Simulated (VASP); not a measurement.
## From an unnamed-code input to VASP: GaSb (strained wurtzite)

Unnamed-code input

```yaml
crystal:
  lattice:
    - [4.2371660211, 0.0, 0.0]
    - [-2.1185830106, 3.6694934143, 0.0]
    - [0.0, 0.0, 6.977560142]
  atoms:
    - { symbol: Ga, position: [0.3333333333, 0.6666666667, 0.0005994174] }
    - { symbol: Ga, position: [0.6666666667, 0.3333333333, 0.5005994174] }
    - { symbol: Sb, position: [0.3333333333, 0.6666666667, 0.3744005826] }
    - { symbol: Sb, position: [0.6666666667, 0.3333333333, 0.8744005826] }
kpoints:
  mp_grid: { grid: [12, 12, 4] }
  band_path:
    path:
      - [0.0, 0.0, 0.0]
      - [0.5, 0.0, 0.0]
      - [0.3333333333, 0.3333333333, 0.0]
      - [0.0, 0.0, 0.5]
      - [0.5, 0.0, 0.5]
      - [0.3333333333, 0.3333333333, 0.5]
    npoints: 1
hamiltonian:
  xc: pbe
scf:
  occupations: { method: fermi_dirac, width: 0.02 }
  n_extra_bands: 5
output:
  forces: true
  stress: true
  eigenvalues: true
```

**Question.** Translate this input to VASP.

**Answer.** 

INCAR

```
ISMEAR = -1
LWAVE = .FALSE.
IBRION = -1
LCHARG = .TRUE.
LELF = .TRUE.
GGA = PE
NSW = 0
EDIFF = 1E-7
ISIF = 2
NELM = 120
ENCUT = 520
NBANDS = 26
LASPH = .TRUE.
PREC = Accurate
SIGMA = 0.02
LREAL = .FALSE.
```

KPOINTS

```
KPOINTS created by Atomic Simulation Environment
0
Gamma
12 12 4
0 0 0
```

KPOINTS_OPT

```
special points
6
Reciprocal
0.0000000000 0.0000000000 0.0000000000 1
0.5000000000 0.0000000000 0.0000000000 1
0.3333333333 0.3333333333 0.0000000000 1
0.0000000000 0.0000000000 0.5000000000 1
0.5000000000 0.0000000000 0.5000000000 1
0.3333333333 0.3333333333 0.5000000000 1
```

POSCAR

```
Ga Sb
 1.0000000000000000
     4.2371660210856641    0.0000000000288674    0.0000000000000000
    -2.1185830105678320    3.6694934142979818    0.0000000000000000
     0.0000000000000000    0.0000000000000000    6.9775601419999997
 Ga  Sb
   2   2
Cartesian
 -0.0000000000166668  2.4463289428749437  0.0041824710832012
  2.1185830105344987  1.2231644714519054  3.4929625420832009
 -0.0000000000166668  2.4463289428749437  2.6124025821667987
  2.1185830105344987  1.2231644714519054  6.1011826531667976
```

VASP ran with the recommended PBE PAW datasets (36 valence electrons in the cell). Other inputs would serve too.

```csv
,unnamed code,VASP
gap between bands v and c,0.21 eV,0.21 eV
least direct gap,0.21 eV,0.21 eV
pressure,5.6 GPa,5.7 GPa
```

Datasets and cutoffs are each program's own. VASP's cell holds 36 valence electrons and the unnamed code's 56. The unnamed code's stress includes a Pulay correction; VASP's doesn't.

Time and hardware: the PBE single point behind this (4 atoms in its input) took 1.8 min (wall time) on one MPI rank of Intel Xeon Platinum 8488C. Command: `mpirun -np 1 vasp_std`. The host was shared, so the time is rough.
